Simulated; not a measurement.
Computed with an electronic-structure code, DFT PBE, scalar-relativistic, plane waves, PAW. All cells share a 420 eV cutoff and Γ-centred k meshes spaced at most about 0.3 Å⁻¹ (about 0.25 or finer for metals, 2π included). No spin polarisation.

All energies are static (0 K, no zero-point motion).

Two relaxed structures of In₃As:

A.

```xyz
4
Lattice="3.0560 0.0000 0.0000 0.0000 3.0560 0.0000 0.0000 0.0000 11.2258" Properties=species:S:1:pos:R:3 pbc="T T T"
In    1.5280    1.5280    2.7576
In    1.5280    1.5280    8.4682
In    0.0000    0.0000    0.0000
As    1.5280    1.5280    5.6129
```

B.

```xyz
8
Lattice="5.1817 0.0000 0.0000 -2.5908 4.4874 0.0000 0.0000 0.0000 9.4531" Properties=species:S:1:pos:R:3 pbc="T T T"
In    0.0000    0.0000    2.3633
In    0.0000    0.0000    7.0898
In    0.0000    2.9916    5.4019
In    2.5908    1.4958    0.6754
In    0.0000    2.9916    8.7778
In    2.5908    1.4958    4.0512
As    0.0000    2.9916    2.3633
As    2.5908    1.4958    7.0898
```

Question: Which would you expect to be lower, and how large is the difference?

Answer: B is lower, by 10 meV/atom. A has space group P4/mmm (No. 123), 26.2 Å³/atom and no gap on its mesh; B has the Na3As type, space group P6_3/mmc (No. 194), 27.5 Å³/atom and no gap. Counting In atoms around As (those within 1.25 times the shortest such distance or 1.15 times the sum of covalent radii; a plus sign parts nearer from farther groups), A has As 2 and B has As 5+6. The lower one is the more open, so pressure narrows the difference. Even the lower one lies +0.11 eV/atom against the reference forms of the elements (uncorrected), so neither is stable at this level. Both come from invented guesses. The lowest form computed isn't among them: it has the Ni3Sn (D0_19) type, space group P6_3/mmc (No. 194), 25.9 Å³/atom and lies 57 meV/atom below the best shown.

For metals, differences of a few meV/atom aren't resolved. Cells relaxed within their symmetry can be saddle points. Some structure types and database cells were kept out of the candidates from the start, so a known form may be missing.

The small preference for B probably reflects a trade between fewer, shorter As–In contacts in A and more numerous, longer ones in B. A also stacks square nets of a single element, with As–As and In–In contacts both at 3.0560 Å: long for an As–As single bond, yet shorter than the contacts in indium metal. B separates the As atoms and surrounds them with In. The Ni3Sn type, an ordered close packing with twelve In around each As, continues this preference and is denser than either, so openness itself isn't what stabilises B, and modest compression should favour the Ni3Sn type over both.

Formally, In⁺ with a filled 5s shell would balance As³⁻, as Na⁺ does in Na3As. The missing gap suggests that this ionic picture fails, since In and As differ little in electronegativity and In 5p states can form broad bands. Even the Ni3Sn type remains above the elements, and the well-known compound InAs, together with indium metal, sets a stricter limit for decomposition.
